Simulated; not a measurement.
**KBrF6: properties at the relaxed cell**

The task here is to estimate one member of a computed series from the others.

Program: an electronic-structure code. Level of theory: DFT PBE, scalar-relativistic, plane waves, PAW. These are calculated values, not measurements.

### The structure to begin with

Symmetry: R-3, No. 148, trigonal system. Conventional cell: a = 7.843 Å, b = 7.843 Å, c = 7.563 Å, α = 90.00°, β = 90.00°, γ = 120.00°. Around Br (site symmetry -3) lie 6 F at 1.90 Å. Around K (site symmetry -3) lie 12 F at 3.01 to 3.06 Å. Around F (site symmetry 1) lie 1 Br at 1.90 Å.

As a file:

```cif
data_structure
_symmetry_space_group_name_H-M 'P 1'
_symmetry_Int_Tables_number 1
_cell_length_a 5.1826
_cell_length_b 5.1826
_cell_length_c 5.1826
_cell_angle_alpha 98.344
_cell_angle_beta 98.344
_cell_angle_gamma 98.344
_cell_volume 134.29
loop_
_atom_site_label
_atom_site_type_symbol
_atom_site_fract_x
_atom_site_fract_y
_atom_site_fract_z
_atom_site_occupancy
Br1 Br 0.00000 0.00000 0.00000 1
K1 K 0.50000 0.50000 0.50000 1
F1 F 0.27672 0.24616 0.92519 1
F2 F 0.72328 0.75384 0.07481 1
F3 F 0.92519 0.27672 0.24616 1
F4 F 0.07481 0.72328 0.75384 1
F5 F 0.24616 0.92519 0.27672 1
F6 F 0.75384 0.07481 0.72328 1
```

This cell was relaxed beforehand with the same method: volume 16.79 Å³/atom, gap on the mesh 3.87 eV.

The first run:

The input, input.yaml:

```yaml
crystal:
  lattice:
    - [3.9215695548, 2.2641192398, 2.5208612177]
    - [-3.9215695548, 2.2641192398, 2.5208612177]
    - [0.0, -4.5282384745, 2.5208612224]
  atoms:
    - { symbol: Br, position: [1.0, 0.0, 0.0] }
    - { symbol: K, position: [0.5, 0.5, 0.5] }
    - { symbol: F, position: [0.2767225748, 0.2461637667, 0.9251851055] }
    - { symbol: F, position: [0.7232774252, 0.7538362333, 0.0748148945] }
    - { symbol: F, position: [0.9251851055, 0.2767225748, 0.2461637667] }
    - { symbol: F, position: [0.0748148945, 0.7232774252, 0.7538362333] }
    - { symbol: F, position: [0.2461637667, 0.9251851055, 0.2767225748] }
    - { symbol: F, position: [0.7538362333, 0.0748148945, 0.7232774252] }
basis:
  ecutwfc: 420
kpoints:
  mp_grid: { grid: [6, 6, 6] }
hamiltonian:
  xc: pbesol
scf:
  occupations: { method: gaussian, width: 0.02 }
output:
  forces: true
  stress: true
  eigenvalues: true
relax:
  adjacent_minimum: "off"
  f_tol: 0.005
  max_steps: 50
  cell: { stress_tol: 0.05 }
```

Run with:

```
> dft run input.yaml --threads 4 --pin off --max-ram 10240MiB --backend cpu --events-out ev --progress --plain --runs-dir out
```

Steps of the session up to this table: The cell under PBEsol; Relaxing with PBE+D3(BJ); The cell under LDA; The cell under r2SCAN.

One of the session's tables, all rows but one given; the rest of the session is left out.

It belongs to the step «Relaxed cells side by side». 

```
functional  a (Å)  b (Å)  c (Å)  volume (Å³/atom)  gap on the mesh (eV)
       PBE  5.183  5.183  5.183             16.79                  3.87
    PBEsol  5.046  5.046  5.046             15.49                  3.94
PBE+D3(BJ)      ?      ?      ?                 ?                     ?
       LDA  4.788  4.788  4.788             13.28                  3.93
    r2SCAN  4.954  4.954  4.954             14.71                  4.20
```

**Question.** Estimate the row for PBE+D3(BJ).

As computed: a (Å): 5.058; b (Å): 5.058; c (Å): 5.058; volume (Å³/atom): 15.65; gap on the mesh (eV): 3.90. In the column «a (Å)» it lies between PBEsol (5.046) and PBE (5.183).

Wall times with 8 atoms in the input, where recorded: PBE cell relaxation, 7.1 s; PBE+D3(BJ) cell relaxation, 54 s; PBEsol cell relaxation, 59 s; LDA cell relaxation, 60 s; r2SCAN cell relaxation, 1.7 min. They ran on 4 threads of Arm Neoverse V2. Each time covers all that its run computed. The hosts were shared with other jobs. The program was a development build.
